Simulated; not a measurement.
input.yaml

```yaml
crystal:
  lattice:
    - [-1.5566957522, 1.5566957522, 1.5566957522]
    - [1.5566957522, -1.5566957522, 1.5566957522]
    - [1.5566957522, 1.5566957522, -1.5566957522]
  atoms:
    - { symbol: Re, position: [0.0, 0.0, 0.0] }
hamiltonian:
  xc: pbe
  pseudopotentials:
    kind: paw_fr
    paw:
      Re: "pseudopotentials/Re.paw"
basis:
  ecutwfc: 420
  fft_grid_basis: typed
kpoints:
  mp_grid: { grid: [14, 14, 14], shift: [0, 0, 0] }
magnetization:
  noncollinear: true
  spin_orbit: true
scf:
  occupations: { method: fermi_dirac, width: 0.1 }
```

and its output:

```
Engine: dft, x86_64-unknown-linux-gnu
Pseudopotentials: kind: paw_fr
Pseudopotential: Re, paw_fr, valence charge 15, recommended cutoff 420 eV (normal) 
Functional definition: PBE
  parameter kappa = 0.804
  parameter beta = 0.06672455060314922
  exchange = pbe_x(kappa = kappa, mu = beta*pi^2/3)
  correlation = pbe_c(beta = beta)
non-collinear run that drives no moment, with spin-orbit: no starting moment large enough to seed its density (crystal.atoms[].spin), no starting occupations that ask for one, no magnetisation constraint and no magnetic field, so the semilocal B_xc is pinned to zero
Crystal: 1 atoms, lattice volume = 15.089 Å³
Basis set: ecut = 420 eV, 321 PW (Γ)
Bands: 24, of which v1, the nominal top of the filled ones, is band 15 counted from 1 (14 counted from 0)
Symmetry: 48 space group operations + 48 with time reversal
Magnetic group: BNS 229.141 (UNI 1643), of the structure as read, at distance tolerance 2.5e-5 Å
k-points: 104 of 2744
Projection manifold: j_resolved (fully-relativistic pseudo-atomic orbitals)
Non-local potential: Re, projectors of the file, l = 0: 3, l = 1: 4, l = 2: 4, l = 3: 2
PAW form: soft (Blöchl's): semilocal exchange-correlation on the pseudo side does not see the compensation charge
PAW one-centre angular grid: Re, 590 points (default); XC on 64 Gauss nodes
Initial density: superposition of atomic densities (chi_scale 0.1, normalization cell)
Initial wavefunctions: pseudopotential atomic-orbital guess
Functional: x = pbe(κ = 0.804, μ = 0.2195149727645171), c = pbe(β = 0.06672455060314922)
SCF iter   1: F=—  HF=-10894.866355 eV  |F-HF|=—  |Δ(HF+E_count)|=         —  Δρ=6.74e-2  dr2=5.38e-1  dr2_m=0.00e0 (ungated)  ethr=3.10e-3  |M|=0.00e0 ∫|m|=0.00e0 μB  |m|>n=0.0e0 m-floor=0.0e0 τ_xc=0.0e0  β_m=0.30  ⟨swp⟩=5.9  Hψ=6121  notcnv=0  defer=10
SCF iter   2: F=—  HF=-10894.718558 eV  |F-HF|=—  |Δ(HF+E_count)|=   1.48e-1  Δρ=3.94e-2  dr2=1.43e-1  dr2_m=0.00e0 (ungated)  ethr=3.10e-3  |M|=0.00e0 ∫|m|=0.00e0 μB  |m|>n=0.0e0 m-floor=0.0e0 τ_xc=0.0e0  β_m=0.46  ⟨swp⟩=2.1  Hψ=2026  notcnv=0  defer=158
SCF iter   3: F=—  HF=-10894.677446 eV  |F-HF|=—  |Δ(HF+E_count)|=   4.11e-2  Δρ=1.04e-2  dr2=4.42e-3  dr2_m=0.00e0 (ungated)  ethr=9.56e-4  |M|=0.00e0 ∫|m|=0.00e0 μB  |m|>n=0.0e0 m-floor=0.0e0 τ_xc=0.0e0  β_m=0.67  ⟨swp⟩=2.3  Hψ=1985  notcnv=0  defer=160
SCF iter   4: F=—  HF=-10894.676821 eV  |F-HF|=—  |Δ(HF+E_count)|=   6.25e-4  Δρ=9.21e-4  dr2=1.28e-4  dr2_m=0.00e0 (ungated)  ethr=2.95e-5  |M|=0.00e0 ∫|m|=0.00e0 μB  |m|>n=0.0e0 m-floor=0.0e0 τ_xc=0.0e0  β_m=0.69  ⟨swp⟩=2.0  Hψ=1961  notcnv=0  defer=160
SCF iter   5: F=—  HF=-10894.676768 eV  |F-HF|=—  |Δ(HF+E_count)|=   5.28e-5  Δρ=7.39e-5  dr2=1.27e-7  dr2_m=0.00e0 (ungated)  ethr=8.56e-7  |M|=0.00e0 ∫|m|=0.00e0 μB  |m|>n=0.0e0 m-floor=0.0e0 τ_xc=0.0e0  β_m=0.84  ⟨swp⟩=2.2  Hψ=1788  notcnv=0  defer=160
SCF iter   6: F=—  HF=-10894.676769 eV  |F-HF|=—  |Δ(HF+E_count)|=   1.07e-6  Δρ=6.23e-6  dr2=3.53e-9  dr2_m=0.00e0 (ungated)  ethr=6.67e-10  |M|=0.00e0 ∫|m|=0.00e0 μB  |m|>n=0.0e0 m-floor=0.0e0 τ_xc=0.0e0  β_m=0.92  ⟨swp⟩=2.1  Hψ=2458  notcnv=0
SCF iter   7: F=-10894.676769 eV  HF=-10894.676769 eV  |F-HF|=0.00e0  |Δ(HF+E_count)|=   1.16e-9  Δρ=4.69e-7  dr2=7.89e-12  dr2_m=0.00e0 (ungated)  ethr=2.35e-11  |M|=0.00e0 ∫|m|=0.00e0 μB  |m|>n=0.0e0 m-floor=0.0e0 τ_xc=0.0e0  ⟨swp⟩=1.0  Hψ=3506  notcnv=0
SCF 1 converged in 7 iterations: F = -10894.676769 eV  dr2 = 7.89e-12
SCF converged after 7 iterations
Magnetization: |M| = 0.0000 μB,  M = (+0.0000, +0.0000, +0.0000) μB
Absolute magnetization: 0.0000 μB (∫|m|)
  site 0: m = (+0.0000, +0.0000, +0.0000) μB, |m| = 0.0000 μB  (R = 1.11 Å)
Free energy (F): -10894.676769 eV
Harris-Foulkes:  -10894.676769 eV  (|F-HF|=0.00e0)
Internal energy: -10894.641405 eV  (E = F + TS)
E sigma→0 (E₀):  -10894.659087 eV
Entropy (-TS):   -0.035364 eV (-35.364 meV/atom)
Fermi energy:    24.268085 eV
--- Per-component energies (eV) ---
  E_band       = -84.445155
  E_kinetic    = 539.880156
  E_local      = -776.280564  (includes V_loc(G=0)·N_el)
  E_nonlocal   = 42.603460
  E_hartree    = 277.146676
  E_xc         = -402.677544
  E_vxc        = -303.369765  (∫ρ·V_xc dr)
  E_paw        = -8681.747276  (= ΣΔE_a)
  E_vpaw       = -141.571728  (= ΣTr[D̂ρ^β])
  E_aug_tail   = -0.000076  (compensation charges beyond the density's cutoff)
  E_ewald      = -1893.566239
  E_smearing   = -0.035364  (= −TS)
  E_closure    = 0.000000  (closes the sum)
  Σ components = -10894.676769   (vs F -10894.676769, Δ=0.00e0)
```

Timing: the run behind this needed 7.2 s of wall time on one thread (processor not recorded). The program was a development build.
